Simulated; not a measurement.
Input

```yaml
crystal:
  lattice:
    - [1.6641852675, -7.1972524034, 0.0]
    - [1.6641852675, 7.1972524034, 0.0]
    - [0.0, 0.0, 4.7498317597]
  atoms:
    - { symbol: P, position: [0.0728398213, 0.9271601787, 0.907411646] }
    - { symbol: P, position: [0.5728398213, 0.4271601787, 0.592588354] }
    - { symbol: P, position: [0.9271601787, 0.0728398213, 0.092588354] }
    - { symbol: P, position: [0.4271601787, 0.5728398213, 0.407411646] }
hamiltonian:
  xc: rpbe
  pseudopotentials:
    kind: paw
    paw:
      P: "pseudopotentials/P.paw"
basis:
  ecutwfc: 420
  fft_grid_basis: typed
kpoints:
  mp_grid: { grid: [9, 9, 6], shift: [0, 0, 0] }
magnetization:
  spin_polarized: false
scf:
  occupations: { method: fermi_dirac, width: 0.05 }
```

Terminal output

```
Engine: dft, x86_64-unknown-linux-gnu
Pseudopotentials: kind: paw
Pseudopotential: P, paw, valence charge 5, recommended cutoff 420 eV (normal) 
Functional definition: RPBE
  parameter kappa = 0.804
  parameter beta = 0.06672455060314922
  exchange = rpbe_x(kappa = kappa, mu = beta*pi^2/3)
  correlation = pbe_c(beta = beta)
Crystal: 4 atoms, lattice volume = 113.783 Å³
Basis set: ecut = 420 eV, 2235 PW (Γ)
Bands: 14, of which v1, the nominal top of the filled ones, is band 10 counted from 1 (9 counted from 0)
Symmetry: 8 space group operations
Space group: Cmce (ITA 64), of the structure as read, at distance tolerance 4.8e-5 Å
k-points: 100 of 486
Non-local potential: P, projectors of the file, l = 0: 2, l = 1: 2, l = 2: 2
PAW form: soft (Blöchl's): semilocal exchange-correlation on the pseudo side does not see the compensation charge
PAW frozen core: P, regenerated for the run's functional, and the local potential with it (the file was generated under x = pbe(κ = 0.804, μ = 0.2195149727645171), c = pbe(β = 0.06672455060314922))
PAW one-centre angular grid: P, 110 points (default); XC on 64 Gauss nodes
Initial density: superposition of atomic densities (neutral atoms: chi_scale 0, normalization atom), corrected by the library's trained network
Initial wavefunctions: pseudopotential atomic-orbital guess
Functional: x = rpbe, c = pbe(β = 0.06672455060314922)
SCF iter   1: F=—  HF=-3035.808710 eV  |F-HF|=—  |Δ(HF+E_count)|=         —  Δρ=3.18e-3  dr2=1.33e-2  ethr=1.77e-3  ⟨swp⟩=8.3  Hψ=10949  notcnv=0
SCF iter   2: F=—  HF=-3035.807065 eV  |F-HF|=—  |Δ(HF+E_count)|=   1.65e-3  Δρ=1.25e-3  dr2=3.09e-3  ethr=6.64e-5  ⟨swp⟩=2.7  Hψ=3553  notcnv=0
SCF iter   3: F=—  HF=-3035.806553 eV  |F-HF|=—  |Δ(HF+E_count)|=   5.12e-4  Δρ=7.62e-4  dr2=3.83e-4  ethr=1.55e-5  ⟨swp⟩=2.0  Hψ=2080  notcnv=0
SCF iter   4: F=—  HF=-3035.806683 eV  |F-HF|=—  |Δ(HF+E_count)|=   1.31e-4  Δρ=2.95e-4  dr2=6.59e-5  ethr=1.92e-6  ⟨swp⟩=2.7  Hψ=2662  notcnv=0
SCF iter   5: F=—  HF=-3035.806719 eV  |F-HF|=—  |Δ(HF+E_count)|=   3.55e-5  Δρ=5.64e-5  dr2=3.58e-6  ethr=3.29e-7  ⟨swp⟩=2.2  Hψ=2247  notcnv=0
SCF iter   6: F=-3035.806722 eV  HF=-3035.806722 eV  |F-HF|=9.31e-8  |Δ(HF+E_count)|=   2.96e-6  Δρ=8.09e-6  dr2=6.43e-8  ethr=5.00e-10  ⟨swp⟩=2.0  Hψ=4884  notcnv=0
SCF 1 converged in 6 iterations: F = -3035.806722 eV  dr2 = 6.43e-8
SCF converged after 6 iterations
Free energy (F): -3035.806722 eV
Harris-Foulkes:  -3035.806722 eV  (|F-HF|=9.31e-8)
Internal energy: -3035.806719 eV  (E = F + TS)
E sigma→0 (E₀):  -3035.806720 eV
Entropy (-TS):   -0.000003 eV (-0.001 meV/atom)
Fermi energy:    3.637205 eV
--- Per-component energies (eV) ---
  E_band       = -58.441269
  E_kinetic    = 276.996389
  E_local      = -745.914925  (includes V_loc(G=0)·N_el)
  E_nonlocal   = 132.620394
  E_hartree    = 273.048148
  E_xc         = -244.165171
  E_vxc        = -239.817196  (∫ρ·V_xc dr)
  E_paw        = -2289.578066  (= ΣΔE_a)
  E_vpaw       = -28.417674  (= ΣTr[D̂ρ^β])
  E_aug_tail   = 0.000012  (compensation charges beyond the density's cutoff)
  E_ewald      = -438.691300
  E_core_change = -0.122200  (= ΣΔE_core)
  E_smearing   = -0.000003  (= −TS)
  E_closure    = -0.000000  (closes the sum)
  Σ components = -3035.806722   (vs F -3035.806722, Δ=0.00e0)
```

The run behind this (4 atoms in its input) took 10 s of wall time on one thread (processor not recorded). The program was a development build.
